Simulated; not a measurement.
Calculated 14N nuclear quadrupole resonance for Zr₃N₄ at a changed volume

Cell: a COD entry, relaxed with PBE at fixed cell and then changed (volume scaled by 0.98, ions relaxed).

```cif
data_Zr3N4
_symmetry_space_group_name_H-M 'I-43d'
_symmetry_Int_Tables_number 220
_cell_length_a 6.6948
_cell_length_b 6.6948
_cell_length_c 6.6948
_cell_angle_alpha 90.000
_cell_angle_beta 90.000
_cell_angle_gamma 90.000
loop_
_atom_site_label
_atom_site_type_symbol
_atom_site_symmetry_multiplicity
_atom_site_Wyckoff_symbol
_atom_site_fract_x
_atom_site_fract_y
_atom_site_fract_z
Zr Zr 12 a 0.3750 0.0000 0.2500
N N 16 c 0.0709 0.0709 0.0709
```

One atom of each set is listed; the run and its k-mesh use a cell of 14 atoms with edges of 5.80, 5.80, 5.80 Å.

The numbers come from a DFT calculation (PBE, plane waves and PAW, scalar-relativistic, 420 eV cutoff, Γ-centred 6×6×6 k-points, Fermi–Dirac smearing 0.02 eV).

14N: I = 1, Q = 20.44 mb (year-2017 value). Static lattice, zero field.

(1) The simulated lines lie at 0.168 MHz. What are |C_Q|, η and |V_zz| at N?

Answers

(1) For I = 1 the lines are ν± = (3/4)|C_Q|(1 ± η/3) and ν₀ = |C_Q|η/2. Here |C_Q| = 0.224 MHz, η = 0.00 and |V_zz| = 0.45 × 10²¹ V/m². The calculation gives V_zz positive; the lines don't show the sign. The site has 6 Zr at 2.23–2.41 Å.

An axis of threefold or higher order runs through N, so V_zz lies along it and η is zero.

Without spin–orbit coupling (the program notes it for Zr) the gradients can shift by some per cent, and by up to a factor of two, as the program warns. With a gap of 0.8 eV on this mesh, small gradients can still move by 0.1 × 10²¹ V/m² or more as the k-mesh gets denser. At this changed cell the PBE pressure is 9 GPa.

The relaxation (3 steps) took 18 s of wall time (60 s of CPU time) and 0.74 GiB at its peak, on 4 threads of Intel Xeon Platinum 8259CL CPU @ 2.50GHz (Skylake/Cascade Lake) (x86_64; 16 cores open to the job, memory cap 8.0 GiB, no GPU), a shared host with a load of 0.6 a core.
